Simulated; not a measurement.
All numbers below come from an electronic-structure code, DFT PBE, scalar-relativistic, plane waves, PAW, and for the lanthanide a 4f-in-core norm-conserving potential. Settings: cutoff 690 eV, Γ-centred meshes spaced at most about 0.3 Å⁻¹, and about 0.25 Å⁻¹ or finer for metals (2π included), Gaussian smearing. No spin polarisation in the final relaxations.

Temperature and zero-point effects are left out.

Compare these two cells of SmO, each relaxed at this level.

A.

```yaml
crystal:
  lattice:
    - [3.36429, 0.00000, 0.00000]
    - [-1.68214, 2.91356, 0.00000]
    - [0.00000, 0.00000, 3.17752]
  atoms:
    - { symbol: Sm, position: [0.00000, 0.00000, 0.00000] }
    - { symbol: O, position: [0.66667, 0.33333, 0.50000] }
```

B.

```yaml
crystal:
  lattice:
    - [3.04045, 0.00000, 0.00000]
    - [0.00000, 3.04045, 0.00000]
    - [0.00000, 0.00000, 3.04045]
  atoms:
    - { symbol: Sm, position: [0.00000, 0.00000, 0.00000] }
    - { symbol: O, position: [0.50000, 0.50000, 0.50000] }
```

Question: Which form is favoured at zero pressure, and by what margin per atom?

Answer: A is lower, by 0.30 eV/atom. A has the tungsten carbide type, space group P-6m2 (No. 187), 15.6 Å³/atom and no gap on its mesh; B has the caesium chloride type, space group Pm-3m (No. 221), 14.1 Å³/atom and no gap. Counting O atoms around Sm (those within 1.25 times the shortest such distance or 1.15 times the sum of covalent radii, 1.27 where that leaves under three), A has Sm 6 and B has Sm 8. The lower one is the more open, so pressure narrows the difference. In A, around Sm lie 6 O at 2.51 Å; O has 6 Sm at 2.51 Å. In B, Sm has 8 O at 2.63 Å and 6 Sm at 3.04 Å; O is surrounded by 8 Sm at 2.63 Å and 6 O at 3.04 Å. Both come from invented guesses. A third cell relaxed alike, in Fm-3m, lies 262 meV/atom below the lower of the two. The part of the Crystallography Open Database at hand lists SmO in space group No. 225; sharing a group (Fm-3m) doesn't make a cell the listed structure.

In P-6m2, Pm-3m an odd number of valence electrons (the lanthanide is held trivalent, its 4f shell in the core) allows no gap without spin; another valence of the lanthanide, a larger cell or a magnetic state could open one. A magnetic state wasn't ruled out in cells without spin, among them P-6m2, Pm-3m. Cells relaxed within their symmetry can be saddle points.

The lanthanide is trivalent by construction, without f bands, f moments or other valences.

Time and hardware: 3 of the runs behind this (PBE cell relaxation; inputs of 2 atoms) took 81 s to 5.3 min of wall time each, on one thread of AMD EPYC (Zen 3). Launch command: `dft run input.yaml --threads 1 --pin off --max-ram 2560MiB --backend cpu --events-out ev --progress --plain --runs-dir out`. The hosts were shared, so the times are rough. The program was a development build.
